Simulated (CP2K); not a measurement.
**AlRu under changes of volume**

One of the cells (15.709 Å³/atom); the others are scaled copies at fixed shape and fractional positions:

```xyz
2
Lattice="2.8507 0.0000 0.0000 0.0000 2.8507 0.0000 0.0000 0.0000 3.8660" Properties=species:S:1:pos:R:3 pbc="T T T"
Al    1.4254    1.4254    1.9330
Ru    0.0000    0.0000    0.0000
```

The cell was built by a generator and needn't be a form met in nature.

- Program: CP2K 2026.2
- Functional: PBE
- Potentials or basis: POTENTIAL_UZH Al GTH-PBE-q3, Ru GTH-PBE-q16; TZVP-MOLOPT-PBE-GTH basis
- Density cutoff: 6123 eV
- k mesh: 9 × 9 × 7
- Occupations: fermi-dirac, width 0.05 eV
- Spin: no spin polarisation

```tsv
volume (Å³/atom)	energy over the lowest point (meV/atom)	pressure (GPa)
14.766	0.00	-7.8
15.080	18.54	-10.9
15.395	42.77	-13.6
15.709	71.99	-16.0
16.023	?	?
16.337	143.17	-20.0
16.651	184.11	-21.6
```

Q: What does the run at 16.023 Å³/atom give?

A: Energy over the lowest point 105.64 meV/atom; pressure -18.1 GPa.

Worked out: A Birch-Murnaghan fit of order 3 (a polynomial in V^(-2/3)) to the other rows has no minimum within the range. It gives 105.63 meV/atom at 16.023 Å³/atom, against the run's 105.64, and -dE/dV = -18.2 GPa, against -18.1.

Energies are extrapolated to zero smearing.

Caveats: the basis of atomic orbitals isn't converged, which shifts pressures, moduli and gaps.

Time and hardware: 7 timed runs behind this (PBE single point; inputs of 2 atoms) needed 42 to 64 s of wall time each (median 55 s), on one thread of Arm Neoverse V2. Launch command: `OMP_NUM_THREADS=1 cp2k.psmp -i alru_eos.inp -o alru_eos.out`. The hosts were shared with other jobs.
